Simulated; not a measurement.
Level of theory: DFT PBE, scalar-relativistic, plane waves, PAW. Settings: cutoff 420 eV, Γ-centred meshes spaced at most about 0.3 Å⁻¹, and about 0.25 Å⁻¹ or finer for metals (2π included), Gaussian smearing. No spin polarisation in the final relaxations.

All energies are static (0 K, no zero-point motion).

Two relaxed structures of Ta2Bi2O:

A. Space group P-3m1 (No. 164), trigonal, a = 3.338 Å, c = 10.509 Å. Around Ta lie 3 Ta at 2.73 Å, 3 Bi at 3.19 Å and 6 Ta at 3.34 Å; Bi is surrounded by 3 O at 2.60 Å and 3 Ta at 3.19 Å; O is surrounded by 6 Bi at 2.60 Å.

B. Space group P6/mmm (No. 191), hexagonal, a = 5.271 Å, c = 6.450 Å. Around Ta lie 1 O at 1.92 Å, 1 Ta at 2.62 Å and 6 Bi at 3.31 Å; around Bi lie 3 Bi at 3.04 Å and 6 Ta at 3.31 Å; around O lie 2 Ta at 1.92 Å.

Question: Which is lower in energy, and by how much?

Answer: A is lower, by 225 meV/atom. A has space group P-3m1 (No. 164), 20.3 Å³/atom and no gap on its mesh; B has space group P6/mmm (No. 191), 31.0 Å³/atom and no gap. Counting Bi or Ta atoms around O (for each partner element, those within 1.25 times its shortest distance or 1.15 times the sum of covalent radii, where it is the nearest in units of that sum or under 1.3; the shortest distance is added where it is long for a bond), A has O 6 from 2.6 Å and B has O 2. The denser one is the lower, and pressure would at first widen the difference. Even the lower one lies +0.18 eV/atom against the reference forms of the elements (uncorrected), so neither is stable at this level. Both come from invented guesses. A third cell relaxed alike, in P4/mmm, lies 72 meV/atom below the lower of the two.

These runs have no spin–orbit coupling, which can matter for Bi and Ta. Cells relaxed within their symmetry can be saddle points.

Run times: 3 of the runs behind this (PBE cell relaxation; inputs of 5 atoms) took 2.1 to 3 min of wall time each, on one thread of AMD EPYC (Zen 3). Launch command: `dft run input.yaml --threads 1 --pin off --max-ram 2560MiB --backend cpu --events-out ev --progress --plain --runs-dir out`. The hosts were shared, so the times are rough. The program was a development build.
